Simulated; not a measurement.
A trial structure of NaTe was built thus: random cell by space group and Wyckoff sites (C2, No. 5). Lengths were set from tabulated atomic sizes, so they are only a guess.

```xyz
2
Lattice="2.3266 -2.9128 0.0000 2.3266 2.9128 0.0000 -0.7280 0.0000 4.6501" Properties=species:S:1:pos:R:3 pbc="T T T"
Na    2.3266    0.9486    0.0000
Te    1.9626   -2.4010    2.3251
```

Computed with DFT PBE, scalar-relativistic, plane waves, PAW. Cutoff 420 eV, Gaussian smearing, Γ-centred meshes. Cell and atoms relax first on a coarse mesh, the cell is then made exact in the group found at 0.06 to 0.08 Å, and last on a converged mesh; the steps can't lower the symmetry of their start. No spin polarisation.

A guess keeps its type if space group and coordination stay and the shape of the cell changes little (axis ratios within about 15 %, angles within 6°); the volume may change.

Question: Does it keep its structure type, or change into something else?

Answer: It doesn't keep its type. The symmetry goes from C2 (No. 5) to P4/mmm (No. 123). The end has the CuAu (L1_0) type. The volume per atom shrinks by 10.7 %, from 31.5 to 28.1 Å³. The shortest distance goes from 3.07 Å (Na–Te) to 3.37 Å (Na–Te). Counting neighbours within 15 % of an atom's shortest distance, the start has Na 4, Te 4 and the end Na 12, Te 12. In detail, at the end Na has 8 Te at 3.37 Å and 4 Na at 3.53 Å; Te has 8 Na at 3.37 Å and 4 Te at 3.53 Å.

```xyz
2
Lattice="3.5295 0.0000 0.0000 0.0000 3.5295 0.0000 0.0000 0.0000 4.5161" Properties=species:S:1:pos:R:3 pbc="T T T"
Na    1.7648    1.7648    0.0000
Te    0.0000    0.0000    2.2581
```

The zero of energy is the elements' standard structures at the same level; no fitted shifts are applied.

Question: At what energy does it end?

Answer: −0.62 eV/atom.

The last run used a 12×12×10 mesh (in the run's order of axes) for its 2-atom cell and Gaussian smearing of 0.10 eV. The end has Cmmm (No. 65) at a tolerance of 0.01 Å; the cell shown is made exact in the group found at 0.05 Å. These runs have no spin–orbit coupling, which can matter for Te. An odd number of electrons in the primitive cell allows no gap without spin; a larger cell or a magnetic state could open one. The cell is a metal run without spin; a magnetic state may lie lower. The reference form of Te is held partly by dispersion forces, which this level lacks. A structure relaxed within its symmetry needn't be a true minimum. Another cell of the same search, in P6_3/mmc, lies 88 meV/atom lower, so this cell isn't the stable form at this level.

Time and hardware: 3 of the runs behind this (PBE cell relaxation; inputs of 2 to 12 atoms) took 19 s to 8.5 min of wall time each, on one thread of Arm Neoverse V2. Launch command: `dft run input.yaml --threads 1 --pin off --max-ram 2560MiB --backend cpu --events-out ev --progress --plain --runs-dir out`. The hosts were shared with other jobs. The program was a development build.
